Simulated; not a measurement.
The calculation used DFT PBE, scalar-relativistic, plane waves, PAW. All cells share a 420 eV cutoff and Γ-centred k meshes spaced at most about 0.3 Å⁻¹ (about 0.25 or finer for metals, 2π included). No spin polarisation in the final relaxations.

Temperature and zero-point effects are left out.

Two forms of ZrTiS₂ were relaxed alike.

A.

```xyz
4
Lattice="4.6542 0.0000 0.0000 0.0000 4.6542 0.0000 0.0000 0.0000 3.2032" Properties=species:S:1:pos:R:3 pbc="T T T"
Zr    2.3271    2.3271    1.6016
Ti    0.0000    0.0000    0.0000
S     0.0000    2.3271    0.0000
S     2.3271    0.0000    0.0000
```

B.

```xyz
4
Lattice="4.4463 0.0000 0.0000 0.0000 4.4463 0.0000 0.0000 0.0000 3.1585" Properties=species:S:1:pos:R:3 pbc="T T T"
Zr    0.0000    0.0000    0.0000
Ti    2.2231    2.2231    0.0000
S     2.2231    0.0000    1.5792
S     0.0000    2.2231    1.5792
```

Question: Which is lower in energy, and by how much?

Answer: B is lower, by 125 meV/atom. A has space group P4/mmm (No. 123), 17.3 Å³/atom and no gap on its mesh; B has Zr and Ti ordered on caesium chloride sites, space group P4/mmm (No. 123), 15.6 Å³/atom and no gap. Counting S atoms around Ti and Zr (those within 1.25 times the shortest such distance or 1.15 times the sum of covalent radii), A has Zr 8, Ti 4 and B has Zr 8, Ti 8. The denser one is the lower, and pressure would at first widen the difference. Both come from invented guesses. A third cell relaxed alike, in P4/mmm, lies 59 meV/atom below the lower of the two.

Cells relaxed within their symmetry can be saddle points.

Cost: 3 of the runs behind this (PBE cell relaxation; inputs of 4 atoms) needed 62 to 92 s of wall time each, on one thread of Arm Neoverse V1. Launch command: `dft run input.yaml --threads 1 --pin off --max-ram 2560MiB --backend cpu --events-out ev --progress --plain --runs-dir out`. The hosts were shared with other jobs. The program was a development build.
